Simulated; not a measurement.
CaSnO3 in the cubic perovskite structure at its r2SCAN geometry, run in a PAW code at 3 levels of theory. The calculation is non-magnetic, and the structure need not be a phase that has been made.

The LDA input:
```yaml
crystal:
  lattice:
    - [4.0167067332, 0.0, 0.0]
    - [0.0, 4.0167067332, 0.0]
    - [0.0, 0.0, 4.0167067332]
  atoms:
    - { symbol: Ca, position: [0.0, 0.0, 0.0] }
    - { symbol: Sn, position: [0.5, 0.5, 0.5] }
    - { symbol: O, position: [0.5, 0.5, 0.0] }
    - { symbol: O, position: [0.5, 0.0, 0.5] }
    - { symbol: O, position: [0.0, 0.5, 0.5] }
kpoints:
  mp_grid: { grid: [6, 6, 6] }
  band_path:
    path: [[0.0, 0.0, 0.0], [0.0, 0.5, 0.0], [0.5, 0.5, 0.0], [0.5, 0.5, 0.5]]
    npoints: 1
hamiltonian:
  xc: lda
scf:
  occupations: { method: fixed }
  n_extra_bands: 5
output:
  forces: true
  stress: true
  eigenvalues: true
```

Main results, then, where recorded, the levels near the gap in eV from the Fermi energy (columns number the bands from 0), one row a point of the path (Γ, X, M, R):
```
Crystal: 5 atoms, lattice volume = 64.805 Å³
Symmetry: 48 space group operations
Space group: Pm-3m (ITA 221)
```
```
Basis set: ecut = 420 eV, 1309 PW (Γ)
k-points: 20 of 216
SCF 1 converged in 7 iterations: F = -9321.177202 eV  dr2 = 7.41e-9
Free energy (F): -9321.177202 eV
Fermi energy:    8.599643 eV
--- Stress (GPa, compression-positive) ---
       -4.597491       0.000000       0.000000
        0.000000      -4.597491       0.000000
        0.000000       0.000000      -4.597491
  P = ⅓ Tr σ = -4.5975 GPa (-45.975 kbar)
```
```tsv
band_16	band_17	band_18	band_19	band_20	band_21	band_22	band_23
-1.114	-1.114	-1.031	-1.031	-1.031	1.674	4.438	4.438
-1.796	-1.446	-1.446	-1.244	-1.244	5.585	5.607	5.700
-2.048	-1.718	-1.718	-0.638	-0.080	5.731	6.024	6.638
-0.622	-0.622	0.000	0.000	0.000	4.883	4.883	4.883
```

The LDA gap is indirect, 1.67 eV (R to Γ), below the direct gap of 2.70 eV at Γ.

PBE+SOC. Against the first input these blocks differ (the band path and keys that only write files left aside):
```yaml
hamiltonian:
  xc: pbe
scf:
  occupations: { method: fixed }
  n_extra_bands: 10
magnetization:
  noncollinear: true
  spin_orbit: true
```

```
Basis set: ecut = 420 eV, 1309 PW (Γ)
k-points: 20 of 216
SCF 1 converged in 9 iterations: F = -9548.314924 eV  dr2 = 5.31e-9
Free energy (F): -9548.314924 eV
Fermi energy:    8.989957 eV
--- Stress (GPa, compression-positive) ---
        5.431032       0.000000       0.000000
        0.000000       5.431032       0.000000
        0.000000       0.000000       5.431032
  P = ⅓ Tr σ = 5.4310 GPa (54.310 kbar)
```
```tsv
band_32	band_33	band_34	band_35	band_36	band_37	band_38	band_39	band_40	band_41	band_42	band_43	band_44	band_45	band_46	band_47
-1.111	-1.111	-1.095	-1.095	-1.045	-1.045	-0.994	-0.994	-0.994	-0.994	1.846	1.846	4.542	4.542	4.542	4.542
-1.759	-1.759	-1.448	-1.448	-1.417	-1.417	-1.234	-1.234	-1.208	-1.208	5.658	5.658	5.751	5.751	5.774	5.774
-2.008	-2.008	-1.698	-1.698	-1.689	-1.689	-0.611	-0.611	-0.084	-0.084	5.769	5.769	6.058	6.058	6.642	6.642
-0.596	-0.596	-0.596	-0.596	-0.019	-0.019	0.000	0.000	0.000	0.000	4.902	4.902	4.989	4.989	4.989	4.989
```

The PBE+SOC gap is indirect, 1.85 eV (R to Γ), below the direct gap of 2.84 eV at Γ. The mean pressure is +5.43 GPa (compression positive), so PBE+SOC would enlarge the cell's volume.

PBE0. Against the first input these blocks differ (the band path and keys that only write files left aside):
```yaml
kpoints:
  mp_grid: { grid: [4, 4, 4] }
hamiltonian:
  xc: pbe0
```

```
Basis set: ecut = 420 eV, 1309 PW (Γ)
k-points: 10 of 64
SCF 1 stopped early in 3 iterations: F = -9546.151120 eV  dr2 = 1.53e-5
Exchange kernel: α = 0.2500, full range, Wigner–Seitz truncation, v(0) = 8847.1442 eV·Å³, q-mesh 4×4×4
SCF 2 stopped early in 6 iterations: F = -9550.448827 eV  dr2 = 1.52e-5
hybrid outer 1: dexx = +2.892e-2 eV, tail = 1.05e-4 eV
SCF 3 converged in 4 iterations: F = -9550.448250 eV  dr2 = 8.83e-9
hybrid outer 2: dexx = +2.141e-6 eV, tail = 6.42e-8 eV, Δε = 2.49e-3 eV
Free energy (F): -9550.448250 eV
Fermi energy:    7.452163 eV
--- Stress (GPa, compression-positive) ---
       -0.564147       0.000000       0.000000
        0.000000      -0.564147       0.000000
        0.000000       0.000000      -0.564147
  P = ⅓ Tr σ = -0.5641 GPa (-5.641 kbar)
```
```tsv
band_16	band_17	band_18	band_19	band_20	band_21	band_22	band_23
-1.210	-1.210	-1.020	-1.020	-1.020	4.274	7.166	7.166
-1.870	-1.572	-1.572	-1.265	-1.265	8.396	8.437	8.533
-2.176	-1.823	-1.823	-0.444	-0.080	8.637	8.950	9.622
-0.428	-0.428	0.000	0.000	0.000	7.639	7.639	7.639
```

PBE0 gives an indirect gap of 4.27 eV, from R to Γ; the least direct gap is 5.29 eV at Γ. At this geometry PBE0 finds -0.6 GPa, compression counted positive: its own equilibrium volume is smaller. The stress of a hybrid is loosely converged here.

Small level splittings and stresses of the hybrids carry the error of their coarser meshes.

Totals of different functionals, or with and without spin-orbit coupling, can't be compared.

Only the levels marked +SOC include spin-orbit coupling.

The meshes of the hybrids are coarse, so their gaps aren't converged to the digits shown.

Run times: 6 timed runs behind this (inputs of 5 atoms) took 1.1 to 36 s of wall time each (median 5.1 s), on 2 threads of AMD EPYC 7R13 (Zen 3), plus one NVIDIA H100 GPU for 2 of the runs. For example: LDA single point, 1.1 s on 2 threads; PBE band structure, 1.6 s on 2 threads; PBE relaxation, 4.2 s on 2 threads; r2SCAN relaxation, 6 s on 2 threads; PBE0 single point, 36 s on one NVIDIA H100 GPU, with 2 threads. This isn't a like-for-like benchmark. The hosts were shared, so the times are rough. The program was a development build.
